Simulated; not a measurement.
Elements on the sites of an ideal zinc blende lattice, at a guessed lattice constant:

```
B As In
1.0
    -4.91133   -4.91133    0.00000
     0.00000    4.91133    4.91133
    -4.91133    4.91133   -4.91133
B As In
10 12 2
Direct
  0.50000 0.00000 0.00000
  0.83333 0.16667 0.66667
  0.33333 0.16667 0.66667
  0.16667 0.33333 0.33333
  0.50000 0.50000 0.00000
  0.00000 0.50000 0.00000
  0.83333 0.66667 0.66667
  0.33333 0.66667 0.66667
  0.66667 0.83333 0.33333
  0.16667 0.83333 0.33333
  0.33333 0.16667 0.91667
  0.83333 0.16667 0.91667
  0.66667 0.33333 0.58333
  0.16667 0.33333 0.58333
  0.50000 0.50000 0.25000
  0.00000 0.50000 0.25000
  0.33333 0.66667 0.91667
  0.83333 0.66667 0.91667
  0.66667 0.83333 0.58333
  0.16667 0.83333 0.58333
  0.50000 0.00000 0.25000
  0.00000 0.00000 0.25000
  0.00000 0.00000 0.00000
  0.66667 0.33333 0.33333
```

Cell and atoms were relaxed without symmetry on coarser meshes and computed once more. All numbers below come from DFT PBEsol, scalar-relativistic, plane waves, PAW.

Settings: cutoff 420 eV, Γ-centred mesh 6×6×4 on the computed 24-atom cell, Gaussian smearing of 0.02 eV; no spin polarisation.

The relaxation ran on 2×2×2 (shifted) k points with a smearing of 0.1 eV, from sites shaken by 0.02 Å.

Task: What does the relaxation give?

Result: A volume of 15.67 Å³/atom and a gap on the mesh of 0.16 eV. It lies 0.19 eV/atom above the elements' standard states (static lattices, no corrections for gases). The atoms leave their sites by 0.17 Å (root mean square) and 0.46 Å at most, and the cell stretches by up to 0.9 % at fixed volume.

```yaml
crystal:
  lattice:
    - [-5.00883, -4.95207, 0.02893]
    - [-0.02875, 4.95190, 5.00836]
    - [-5.02388, 4.99605, -5.02376]
  atoms:
    - { symbol: B, position: [0.49707, 0.99274, 0.98794] }
    - { symbol: B, position: [0.83142, 0.16615, 0.66780] }
    - { symbol: B, position: [0.33459, 0.16601, 0.66758] }
    - { symbol: B, position: [0.17082, 0.34361, 0.34043] }
    - { symbol: B, position: [0.49636, 0.50124, 0.98710] }
    - { symbol: B, position: [0.00481, 0.50049, 0.98798] }
    - { symbol: B, position: [0.83157, 0.66297, 0.66759] }
    - { symbol: B, position: [0.33287, 0.66469, 0.66752] }
    - { symbol: B, position: [0.65411, 0.82671, 0.34046] }
    - { symbol: B, position: [0.17320, 0.82427, 0.33975] }
    - { symbol: As, position: [0.36008, 0.17925, 0.90779] }
    - { symbol: As, position: [0.81796, 0.17960, 0.90778] }
    - { symbol: As, position: [0.66518, 0.33237, 0.60541] }
    - { symbol: As, position: [0.16971, 0.34055, 0.58642] }
    - { symbol: As, position: [0.47719, 0.52040, 0.23301] }
    - { symbol: As, position: [0.03569, 0.51664, 0.23384] }
    - { symbol: As, position: [0.33219, 0.66538, 0.90231] }
    - { symbol: As, position: [0.81831, 0.63745, 0.90779] }
    - { symbol: As, position: [0.65706, 0.82785, 0.58645] }
    - { symbol: As, position: [0.17042, 0.82714, 0.58589] }
    - { symbol: As, position: [0.48082, 0.96154, 0.23382] }
    - { symbol: As, position: [0.99922, 0.99841, 0.30270] }
    - { symbol: In, position: [0.99950, 0.99806, 0.02280] }
    - { symbol: In, position: [0.66399, 0.33322, 0.32497] }
```

The final mesh leaves forces up to 0.15 eV/Å and stresses up to 1.2 GPa: the relaxation ran on a coarser mesh, so the cell's shape, its bonds and its energy belong partly to that mesh.

Cost: 2 runs of about 19 core-minutes in all (earlier runs that led there not counted), on Arm Neoverse V1 (shared hosts).